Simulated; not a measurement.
Input of a run:

input.yaml

```yaml
crystal:
  lattice:
    - [2.73911, 0.0, 0.0]
    - [0.0, 2.73911, 0.0]
    - [0.0, 0.0, 2.96042]
  atoms:
    - { symbol: Co, position: [0.0, 0.0, 0.0], spin: 2.0 }
    - { symbol: P, position: [0.5, 0.5, 0.5] }
hamiltonian:
  xc: r2scanh
  pseudopotentials: { kind: paw }
magnetization:
  spin_polarized: true
kpoints:
  mp_grid: { grid: [5, 5, 5] }
scf:
  occupations: { method: fermi_dirac, width: 0.05 }
output:
  forces: true
  stress: true
  eigenvalues: true
```

Potentials or basis: built-in PAW.

Command:

```bash
$ dft run input.yaml --threads 2 --pin off --max-ram 5632MiB --backend cpu --events-out ev --progress --plain --runs-dir out
```

Problem. Predict the band gap on the k mesh.

Solution. None (metal or under the smearing width).

Problem. Predict the net moment.

Solution. 0.71 μB per cell.

Problem. Predict the pressure.

Solution. -5.6 GPa.

Problem. Estimate the site moments.

Solution. Co +0.87; P -0.04 μB.

Stress tensor (GPa, compression positive):
```
-8.05  0.00  0.00
 0.00 -8.05  0.00
 0.00  0.00 -0.79
```

Caveat: the k mesh is coarse (spacing up to 0.46 Å⁻¹), so the values aren't converged, least of all with exact exchange; the magnetic or orbital state may not be the lowest; a cell with one magnetic atom can't hold antiferromagnetic order, which such compounds often take; the PAW data sets come from PBE, with cores solved anew for the run's functional, which leaves a small shift of forces and pressure; the thresholds are loose for stress.

A run of the r2SCANh single point behind this (2 atoms in its input) took 93 s of wall time on 2 threads of AMD EPYC 7571, with a peak memory of 0.85 GiB. The host was shared with other jobs. The program was a development build.
